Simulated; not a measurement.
Theory: DFT PBE, scalar-relativistic, plane waves, PAW. All cells share a 420 eV cutoff and Γ-centred k meshes spaced at most about 0.3 Å⁻¹ (about 0.25 or finer for metals, 2π included). No spin polarisation.

All energies are static (0 K, no zero-point motion).

Two forms of Sc2AlF3 were relaxed alike.

1.

```
CELL_PARAMETERS angstrom
2.54491 1.46930 5.09609
-2.54491 1.46930 5.09609
0.00000 -2.93861 5.09609
ATOMIC_POSITIONS crystal
Sc 0.25776 0.25776 0.25776
Sc 0.74224 0.74224 0.74224
Al 0.00000 0.00000 0.00000
F 0.00000 0.00000 0.50000
F 0.00000 0.50000 0.00000
F 0.50000 0.00000 0.00000
```

2.

```
CELL_PARAMETERS angstrom
2.83701 0.00000 0.00000
0.00000 2.83701 0.00000
0.00000 0.00000 11.94567
ATOMIC_POSITIONS crystal
Sc 0.00000 0.00000 0.93193
Sc 0.50000 0.50000 0.53581
Al 0.50000 0.50000 0.11524
F 0.00000 0.00000 0.63549
F 0.00000 0.00000 0.43975
F 0.50000 0.50000 0.84178
```

Question: Which would you expect to be lower, and how large is the difference?

Answer: Cell 1 is lower, by 13 meV/atom. Cell 1 has space group R-3m (No. 166), 19.1 Å³/atom and no gap on its mesh; cell 2 has space group P4mm (No. 99), 16.0 Å³/atom and no gap. Counting F atoms around Al and Sc (those within 1.25 times the shortest such distance or 1.15 times the sum of covalent radii, 1.27 where that leaves under three; the shortest distance is added where it exceeds 1.18 times the sum of covalent radii; a slash parts the counts of unlike sites), cell 1 has Sc 3, Al 6 from 2.9 Å and cell 2 has Sc 4/8, Al 1 from 3.3 Å. In cell 1, Sc is surrounded by 3 F at 2.02 Å and 3 Al at 3.16 Å; Al is surrounded by 6 F at 2.94 Å and 6 Sc at 3.16 Å; F has 2 Sc at 2.02 Å, 4 F at 2.54 Å and 2 Al at 2.94 Å. In cell 2, Sc on its first site is surrounded by 4 F at 2.28 Å, 4 Sc at 2.84 Å and 4 Al at 2.97 Å; around Al lie 4 Al at 2.84 Å, 4 Sc at 2.97 Å and 1 F at 3.27 Å; F on its first site has 4 Sc at 2.33 Å and 1 F at 2.34 Å; 3 more sites not described. Both come from invented guesses.

The k mesh leaves some 4 meV/atom of noise in the energy of each metallic cell. Weakly bound directions are ill-defined at this level, which has no dispersion term (P4mm), and this can change margins and order among such cells. Cells relaxed within their symmetry can be saddle points.
